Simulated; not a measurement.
Theory: DFT PBE, scalar-relativistic, plane waves, PAW. All cells share a 420 eV cutoff and Γ-centred k meshes spaced at most about 0.3 Å⁻¹ (about 0.25 or finer for metals, 2π included). Collinear spin in cells that started with moments and kept them past the coarse steps, no spin elsewhere.

All energies are static (0 K, no zero-point motion). All come from trial cells, and lower structures may exist.

Question: Which of these relaxed structures of LaTaO is the lowest in energy?
A.

```xyz
6
Lattice="3.9263 0.0000 0.0000 0.0000 3.9263 0.0000 0.0000 0.0000 8.9942" Properties=species:S:1:pos:R:3 pbc="T T T"
La    0.0000    1.9632    7.7090
La    1.9632    0.0000    1.2852
Ta    0.0000    0.0000    4.4971
Ta    1.9632    1.9632    4.4971
O     0.0000    0.0000    0.0000
O     1.9632    1.9632    0.0000
```

B.

```xyz
6
Lattice="4.5531 0.0000 0.0000 0.0000 4.5531 0.0000 0.0000 0.0000 5.9898" Properties=species:S:1:pos:R:3 pbc="T T T"
La    0.0000    0.0000    0.0000
La    2.2765    2.2765    0.0000
Ta    2.2765    0.0000    3.1988
Ta    0.0000    2.2765    2.7911
O     2.2765    0.0000    5.1696
O     0.0000    2.2765    0.8202
```

C.

```xyz
3
Lattice="3.4792 0.0000 0.0000 -1.7396 3.0131 0.0000 0.0000 0.0000 6.0148" Properties=species:S:1:pos:R:3 pbc="T T T"
La    0.0000    0.0000    0.0000
Ta    1.7396    1.0044    3.0074
O     0.0000    2.0087    3.0074
```

D.

```xyz
6
Lattice="3.6164 0.0000 0.0000 0.0000 3.6164 0.0000 0.0000 0.0000 9.6869" Properties=species:S:1:pos:R:3 pbc="T T T"
La    0.0000    1.8082    3.3735
La    1.8082    0.0000    6.3134
Ta    0.0000    0.0000    0.0000
Ta    1.8082    1.8082    0.0000
O     0.0000    1.8082    5.7559
O     1.8082    0.0000    3.9310
```

Answer: A. It has space group P4/nmm (No. 129); the next, D, with space group P4/nmm (No. 129), lies 69 meV/atom higher. Largest moments: A 0.1 μB, D no spin, B no spin, C no spin. Counting O atoms around La and Ta (those within 1.25 times the shortest such distance or 1.15 times the sum of covalent radii; a plus sign parts nearer from farther groups; the shortest distance is added where it is long for a bond), the lowest has La 4, Ta 2+8 from 4.5 Å and the next has La 1+4, Ta 4 from 4.3 Å.

These runs have no spin–orbit coupling, which can matter for Ta. The magnetic state reached may not be the lowest. Cells relaxed within their symmetry can be saddle points. Some types were kept out of the candidates beforehand, so the set may lack a known form.

Timing: 4 of the runs behind this (PBE cell relaxation; inputs of 3 to 6 atoms) needed 92 s to 7.6 min of wall time each, on one thread of Arm Neoverse V2. Launch command: `dft run input.yaml --threads 1 --pin off --max-ram 2560MiB --backend cpu --events-out ev --progress --plain --runs-dir out`. The hosts were shared with other jobs. The program was a development build.
